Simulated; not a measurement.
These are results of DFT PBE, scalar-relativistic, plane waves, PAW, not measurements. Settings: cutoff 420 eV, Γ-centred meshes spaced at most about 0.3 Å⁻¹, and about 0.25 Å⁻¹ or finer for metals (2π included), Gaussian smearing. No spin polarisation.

These are static total energies at zero pressure.

Two relaxed structures of BF:

1.

```cif
data_structure
_symmetry_space_group_name_H-M 'Cmcm'
_symmetry_Int_Tables_number 63
_cell_length_a 2.8069
_cell_length_b 13.1776
_cell_length_c 2.8411
_cell_angle_alpha 90.000
_cell_angle_beta 90.000
_cell_angle_gamma 90.000
_cell_volume 105.09
loop_
_atom_site_label
_atom_site_type_symbol
_atom_site_symmetry_multiplicity
_atom_site_Wyckoff_symbol
_atom_site_fract_x
_atom_site_fract_y
_atom_site_fract_z
_atom_site_occupancy
B1 B 4 c 0.00000 0.53761 0.25000 1
F1 F 4 c 0.00000 0.63753 0.25000 1
```

2.

```cif
data_structure
_symmetry_space_group_name_H-M 'Cmcm'
_symmetry_Int_Tables_number 63
_cell_length_a 6.0569
_cell_length_b 7.4144
_cell_length_c 2.7944
_cell_angle_alpha 90.000
_cell_angle_beta 90.000
_cell_angle_gamma 90.000
_cell_volume 125.49
loop_
_atom_site_label
_atom_site_type_symbol
_atom_site_symmetry_multiplicity
_atom_site_Wyckoff_symbol
_atom_site_fract_x
_atom_site_fract_y
_atom_site_fract_z
_atom_site_occupancy
B1 B 4 c 0.50000 0.93346 0.25000 1
F1 F 4 c 0.50000 0.24524 0.75000 1
```

Question: Which is lower in energy, and by how much?

Answer: Cell 1 is lower, by 64 meV/atom. Cell 1 has space group Cmcm (No. 63), 13.1 Å³/atom and no gap on its mesh; cell 2 has space group Cmcm (No. 63), 15.7 Å³/atom and no gap. Cell 1 and cell 2 both hold B–B chains. In cell 1, B is surrounded by 1 F at 1.32 Å and 2 B at 1.73 Å; F has 1 B at 1.32 Å. In cell 2, B is surrounded by 1 F at 1.32 Å and 2 B at 1.71 Å; F is surrounded by 1 B at 1.32 Å. Origin: cell 1, invented; cell 2, invented, then shaken at random and relaxed again. The lowest form computed isn't among them: it has space group Cmme (No. 67), 12.1 Å³/atom and lies 28 meV/atom below the best shown.

Weakly bound directions are ill-defined at this level, which has no dispersion term (Cmcm at 13.1 Å³/atom, Cmcm at 15.7 Å³/atom), and this can change margins and order among such cells. Cells relaxed within their symmetry can be saddle points. Some types were kept out of the candidates beforehand, so the set may lack a known form.

Both cells contain the same building block, a zigzag boron chain with one terminal fluorine on each boron, so the energy difference comes mainly from packing rather than from a change in primary bonding. Three σ bonds use up boron's valence electrons and leave a p orbital perpendicular to the chain plane, which is filled only partly by π donation from fluorine. In cell 1 these orbitals face each other along a, with a chain repeat of 2.8069 Å, whereas the corresponding repeat in cell 2 is 6.0569 Å. Weak multicentre overlap between the stacked chains therefore probably stabilises the denser cell. The slightly longer B–B bonds there, 1.73 against 1.71 Å, would fit some transfer of electron density from the chain σ bonds into these interchain states. The missing gap in cell 2 suggests that close stacking isn't required for σ and π bands to overlap, although a semilocal functional may close a small gap artificially. The ordering says nothing about stability against disproportionation into boron and boron trifluoride, the expected escape route for a condensed boron subfluoride.
